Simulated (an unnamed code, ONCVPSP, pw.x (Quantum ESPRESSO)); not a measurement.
# tungsten: does the ONCV potential hold in the solid?

- Element: W (Z = 74)
- Generator: ONCVPSP 4.0.1.1 (patched build)
- Type: optimised norm-conserving Vanderbilt (ONCV)
- Functional: PBE
- Relativity: scalar-relativistic
- Frozen core: [Kr] 4d10 4f14
- Valence charge: 14
- Reference configuration: 5s2 5p6 5d4.5 6s1.5
- Partial waves: 5s+6s: rc 2.05 bohr, ncon 4, nbas 7, qcut 4.4 1/bohr, 2 projectors; 5p: rc 1.75 bohr, ncon 5, nbas 9, qcut 9.5 1/bohr, 2 projectors, debl 1.5 Ha; 5d: rc 2.40 bohr, ncon 4, nbas 9, qcut 6.3 1/bohr, 2 projectors, debl 3.6 Ha
- Local potential: polynomial inside 1.40 bohr (lpopt 5, dvloc0 0 Ha)
- Core correction: Teter function, fcfact 5, rcfact 1.55

In the p channel the program set the typed energies aside and used -1.553, 0.250 Ha.

Crystal test: fcc W in pw.x 7.5, no spin, 14³ k-points, Fermi–Dirac smearing 0.01 Ry, cutoffs 85/340 Ry. The reference is all-electron LAPW (unnamed code) with the same functional, mesh and smearing; V0 and B0 come from Birch–Murnaghan fits to the pressures at five volumes. Errors are pseudo minus all-electron; Δ is the rms difference of the E(V) curves that follow from these fits, minima aligned, over ±6 % about the mean V0. Mesh and smearing are coarse, so the numbers serve the comparison and aren't converged zero-temperature values; the lattice is a test structure that the element need not adopt.

```json
{"V (Å³/atom)": "15.654", "P all-electron (GPa)": "15.90", "P pseudo (GPa)": "12.63"}
{"V (Å³/atom)": "16.066", "P all-electron (GPa)": "7.42", "P pseudo (GPa)": "4.45"}
{"V (Å³/atom)": "16.478", "P all-electron (GPa)": "-0.06", "P pseudo (GPa)": "-2.77"}
{"V (Å³/atom)": "16.890", "P all-electron (GPa)": "-6.66", "P pseudo (GPa)": "-9.15"}
{"V (Å³/atom)": "17.302", "P all-electron (GPa)": "-12.47", "P pseudo (GPa)": "-14.75"}
```

All-electron: a0 = 4.039 Å (V0 = 16.47 Å³/atom), B0 = 280.9 GPa.

Pseudopotential: mean pressure error (GPa): -2.75; a0 (Å): 4.026; a0 error (%): -0.33; B0 error (%): +0.4; Δ (meV/atom): 9.9.

**Question.** At the middle volume, how do free energy and pressure move when the wave cutoff is lowered (ecutrho kept at four times it)?

**Answer.**

| cutoff (Ry) | shift of F (meV/atom) | shift of P (GPa) |
| --- | --- | --- |
| 38 | +2961.3 | -75.71 |
| 51 | +578.4 | -27.90 |
| 68 | +28.7 | -2.63 |

Input at the middle volume:

```
&control
  calculation='scf', prefix='x', pseudo_dir='./', outdir='./tmp', tstress=.true., disk_io='low'
/
&system
  ibrav=0, nat=1, ntyp=1, ecutwfc=85, ecutrho=340, nbnd=15,
  occupations='smearing', smearing='fd', degauss=0.01
/
&electrons
  conv_thr=1e-09, mixing_beta=0.4, electron_maxstep=70
/
ATOMIC_SPECIES
W 1.0 W.UPF
CELL_PARAMETERS angstrom
  0.00000000 2.01972156 2.01972156
  2.01972156 0.00000000 2.01972156
  2.01972156 2.01972156 0.00000000
ATOMIC_POSITIONS crystal
W 0.0000 0.0000 0.0000
K_POINTS automatic
14 14 14 0 0 0
```

```bash
pw.x < W.scf.in > W.scf.out
```

Lines of the output:

```
Message from routine setup:
     using ibrav=0 with symmetry is DISCOURAGED, use correct ibrav instead
     lattice parameter (alat)  =       5.3977  a.u.
     unit-cell volume          =     111.1991 (a.u.)^3
     number of electrons       =        14.00
     number of Kohn-Sham states=           15
     kinetic-energy cutoff     =      85.0000  Ry
     charge density cutoff     =     340.0000  Ry
     scf convergence threshold =      1.0E-09
     Exchange-correlation= PBE
     number of k points=   104  Fermi-Dirac smearing, width (Ry)=  0.0100
     iteration #  1     ecut=    85.00 Ry     beta= 0.40
     total energy              =    -157.86542752 Ry
     estimated scf accuracy    <       0.07153202 Ry
     iteration #  2     ecut=    85.00 Ry     beta= 0.40
     total energy              =    -157.86623558 Ry
     estimated scf accuracy    <       0.01021785 Ry
     iteration #  3     ecut=    85.00 Ry     beta= 0.40
     total energy              =    -157.86751039 Ry
     estimated scf accuracy    <       0.00048849 Ry
     iteration #  4     ecut=    85.00 Ry     beta= 0.40
     total energy              =    -157.86754900 Ry
     estimated scf accuracy    <       0.00001157 Ry
     iteration #  5     ecut=    85.00 Ry     beta= 0.40
     total energy              =    -157.86755274 Ry
     estimated scf accuracy    <       0.00000055 Ry
     iteration #  6     ecut=    85.00 Ry     beta= 0.40
     total energy              =    -157.86755284 Ry
     estimated scf accuracy    <          1.0E-08 Ry
     iteration #  7     ecut=    85.00 Ry     beta= 0.40
     the Fermi energy is    21.0183 ev
!    total energy              =    -157.86755285 Ry
     estimated scf accuracy    <          1.0E-09 Ry
     smearing contrib. (-TS)   =      -0.00528311 Ry
     The total energy is F=E-TS. E is the sum of the following terms:
     one-electron contribution =     -16.99057623 Ry
     hartree contribution      =      16.99866388 Ry
     xc contribution           =     -40.14717804 Ry
     ewald contribution        =    -117.72317934 Ry
     convergence has been achieved in   7 iterations
          total   stress  (Ry/bohr**3)                   (kbar)     P=      -27.67
```

The run at the middle volume (104 k-points, 7 iterations) took about 19 s on one core of a shared host (Neoverse-V1, 32 threads, 247 GiB, load 15).
